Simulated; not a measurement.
# Magnetic orders of a Dy2Ti cell

Level of theory: DFT PBE, scalar-relativistic, plane waves, PAW, and for the lanthanide a 4f-in-core norm-conserving potential. Cutoff 630 eV, Γ-centred meshes of about 0.25 Å⁻¹ or finer for metals and 0.3 Å⁻¹ for insulators (2π included), Gaussian smearing. Collinear spin where magnetic atoms keep a moment.

The cell below was relaxed from parallel moments. Cell and atoms were then relaxed again from each of the other starts listed; signs follow the order of the atoms, and wave vectors are in units of this cell's reciprocal vectors.

```
Dy Ti
1.0
     5.25007    0.00000    0.00000
    -2.62503    4.54669    0.00000
     0.00000    0.00000    3.19320
Dy Ti
2 1
Direct
  0.33333 0.66667 0.50000
  0.66667 0.33333 0.50000
  0.00000 0.00000 0.00000
```

A. parallel moments
B. cell doubled with wave vector (0, 0, ½), moments reversed in the second half
C. no spin polarisation

Problem. Which order is lowest, and what are the energies and moments?

Solution. A (ferromagnetic moments up to 0.4 μB) is level with C within the noise.

```json
{"start": "A", "ends with": "ferromagnetic", "ΔE (meV/atom)": "0", "largest site moment (μB)": "0.35", "net moment (μB/atom)": "0.18", "V (Å³/atom)": "25.41", "gap on mesh (eV)": "0.00", "group": "P6/mmm"}
{"start": "C", "ends with": "no moments", "ΔE (meV/atom)": "0", "largest site moment (μB)": "0.00", "net moment (μB/atom)": "0.00", "V (Å³/atom)": "25.39", "gap on mesh (eV)": "0.00", "group": "P6/mmm"}
{"start": "B", "ends with": "no moments", "ΔE (meV/atom)": "0", "largest site moment (μB)": "0.00", "net moment (μB/atom)": "0.00", "V (Å³/atom)": "25.39", "gap on mesh (eV)": "0.00", "group": "P6/mmm"}
```

Only these collinear orders were computed (1 further start didn't finish or ended in doubt), and a start whose moments die out ends in the non-magnetic state.

For metals, differences of a few meV/atom aren't resolved.

The lanthanide is trivalent by construction, without f bands, f moments or other valences.

Timing: 3 of the runs behind this (PBE cell relaxation; inputs of 3 to 6 atoms) needed 1.8 to 11 min of wall time each, on one thread of Arm Neoverse V2. Launch command: `dft run input.yaml --threads 1 --pin off --max-ram 2816MiB --backend cpu --events-out ev --progress --plain --runs-dir out`. The hosts were shared, so the times are rough. The program was a development build.
